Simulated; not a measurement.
**Two states of VF2**

```yaml
crystal:
  lattice:
    - [4.83202, 0.00000, 0.00000]
    - [0.00000, 4.83202, 0.00000]
    - [0.00000, 0.00000, 3.17633]
  atoms:
    - { symbol: V, position: [0.00000, 0.00000, 0.00000] }
    - { symbol: V, position: [0.50000, 0.50000, 0.50000] }
    - { symbol: F, position: [0.30400, 0.30400, 0.00000] }
    - { symbol: F, position: [0.69600, 0.69600, 0.00000] }
    - { symbol: F, position: [0.80400, 0.19600, 0.50000] }
    - { symbol: F, position: [0.19600, 0.80400, 0.50000] }
```

Method: LDA; PAW, plane waves to 420 eV, 4×4×6 (shifted by 0.5, 0.5, 0 steps) mesh, fermi-dirac occupations (width 0.1 eV), atoms fixed.

State A: V1 up, V2 up (collinear spin). State B: V1 up, V2 down (collinear spin).

Problem. Which state is lower, and how do they differ?

Solution. State A is lower by 3.5 meV an atom at zero smearing; in free energy at this smearing B lies +4.2 meV an atom from A.

```json
{"state": "A", "free energy (meV/atom)": "0.0", "largest moment in a small sphere (μB)": "2.23", "net moment (μB/cell)": "6.00", "gap on mesh (eV)": "0.36", "pressure (GPa)": "-7.3", "largest force (eV/Å)": "0.08"}
{"state": "B", "free energy (meV/atom)": "4.2", "largest moment in a small sphere (μB)": "2.18", "net moment (μB/cell)": "0.00", "gap on mesh (eV)": "0.77", "pressure (GPa)": "-7.8", "largest force (eV/Å)": "0.13"}
```

Origin: a known structure type with other elements, at an estimated volume, so it need not be a known compound. Caveats: an odd or shifted mesh can miss the band edges, so this level's true gap may be smaller.

Run times: of two timed runs behind this (inputs of 6 atoms), the shorter needed 44 s of wall time and the longer 47 s, on one thread (processor not recorded). The program was a development build.
